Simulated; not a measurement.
**AlB2N3: relaxation step by step**

A trial structure of AlB2N3 was built thus: random cell by space group and Wyckoff sites (P-6m2, No. 187). The dimensions are guesses.

```cif
data_structure
_symmetry_space_group_name_H-M 'P 1'
_symmetry_Int_Tables_number 1
_cell_length_a 3.8160
_cell_length_b 3.8160
_cell_length_c 4.8214
_cell_angle_alpha 90.000
_cell_angle_beta 90.000
_cell_angle_gamma 120.000
_cell_volume 60.80
loop_
_atom_site_label
_atom_site_type_symbol
_atom_site_fract_x
_atom_site_fract_y
_atom_site_fract_z
_atom_site_occupancy
Al1 Al 0.00000 0.00000 0.00000 1
B1 B 0.00000 0.00000 0.50000 1
B2 B 0.66667 0.33333 0.50000 1
N1 N 0.33333 0.66667 0.00000 1
N2 N 0.66667 0.33333 0.00000 1
N3 N 0.33333 0.66667 0.50000 1
```

Theory: DFT PBE, scalar-relativistic, plane waves, PAW. Cutoff 420 eV, Gaussian smearing, Γ-centred meshes. Cell and atoms relax first on a coarse mesh and then on a finer one. In between, the cell is made exact in the group found at 0.06 Å. In metals the finer mesh still leaves noise of several meV/atom or more. The steps can't lower the symmetry of their start. No spin polarisation in the relaxation; trial moments died out in a coarse test.

Steps on the 6×6×4 mesh (6 atoms, 8 steps). The free energy counts from the last step; the plane-wave basis is renewed at times, which shifts energy and pressure.

```
step  ΔF (meV/atom)  V (Å³/atom)  P (GPa)
   1          228.0        10.13   -25.64
   2           81.2         9.11   -17.50
   3            8.4         8.32    -6.58
   4            0.2         7.83     3.39
   5           -2.4         7.98     0.10
   6            0.1         7.98    -0.54
   7           -0.1         7.96     0.00
   8            0.0         7.96    -0.01
```

The relaxed structure, after a last relaxation on the converged mesh:

```cif
data_structure
_symmetry_space_group_name_H-M 'P-6m2'
_symmetry_Int_Tables_number 187
_cell_length_a 3.6235
_cell_length_b 3.6235
_cell_length_c 4.2028
_cell_angle_alpha 90.000
_cell_angle_beta 90.000
_cell_angle_gamma 120.000
_cell_volume 47.79
loop_
_atom_site_label
_atom_site_type_symbol
_atom_site_symmetry_multiplicity
_atom_site_Wyckoff_symbol
_atom_site_fract_x
_atom_site_fract_y
_atom_site_fract_z
_atom_site_occupancy
Al1 Al 1 a 0.00000 0.00000 0.00000 1
B1 B 1 b 0.00000 0.00000 0.50000 1
B2 B 1 f 0.66667 0.33333 0.50000 1
N1 N 1 c 0.33333 0.66667 0.00000 1
N2 N 1 e 0.66667 0.33333 0.00000 1
N3 N 1 d 0.33333 0.66667 0.50000 1
```

The symmetry stays P-6m2 (No. 187). The volume per atom shrinks by 21.4 %, from 10.1 to 8.0 Å³. The shortest distance goes from 2.20 Å (Al–N, B–N and B–B) to 2.09 Å (Al–N, B–N and B–B). The energy falls by about 0.20 eV/atom (the start's value is from the coarse mesh). Al is surrounded by 6 N at 2.09 Å and 2 B at 2.10 Å; around B on its first site lie 3 B at 2.09 Å, 3 N at 2.09 Å and 2 Al at 2.10 Å; N on its first site is surrounded by 3 Al at 2.09 Å and 5 N at 2.09–2.10 Å; 3 more sites not described.

| Item | Value |
| --- | --- |
| Volume per atom | 7.97 Å³ |
| Density | 3.15 g/cm³ |
| Formation energy | +1.91 eV/atom |
| Gap on the 12×12×10 mesh of the 6-atom cell | 0 eV (a metal) |

Energies over the elements count from the elements' standard structures at the same level (N₂ as a molecule), with no fitted energy shifts.

The last run used Gaussian smearing of 0.10 eV. A structure relaxed within its symmetry needn't be a true minimum. In all, the 3 runs took 110 s on 1 thread of Arm Neoverse V2, on a shared host. Another cell of AlB2N3 relaxed alike, in Cmmm, lies 2.31 eV/atom lower, so this cell isn't the stable form at this level.
